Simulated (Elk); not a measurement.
## A metal with nuclear charge 12.00 (Mg)

Elk 11.2.3 (with local patches), all-electron APW+lo, PBE, scalar-relativistic bands, R·Kmax = 7.5, lmax = 8, energies extrapolated to zero smearing, Fermi–Dirac smearing of 0.054 eV, spheres of 2.60 bohr, meshes bcc 15×15×15, fcc 15×15×15, hcp 14×14×8; all structures at 22.94 Å³/atom, hcp at c/a = 1.62. For eight real non-magnetic metals such differences agreed with a second LAPW code within 2 meV/atom on the same meshes, but the meshes themselves leave up to 10 meV/atom. N(EF) comes from the interpolated density of states. The volume was set, not relaxed.

**Question.** Which structure is lowest at this volume?

**Answer.** hcp, 16 meV/atom below fcc:

| structure | E − E(bcc, no spin) (meV/atom) | N(EF), interpolated DOS (states/eV/atom) |
| --- | --- | --- |
| bcc | 0.0 | 0.38 |
| fcc | -13.2 | 0.46 |
| hcp | -29.2 | 0.32 |

Cost: 3 timed runs behind this needed 9.2 to 25 s of wall time each, on one thread of Arm Neoverse V1. Launch command: `OMP_NUM_THREADS=1 elk`. The hosts were shared with other jobs, which can slow a run.
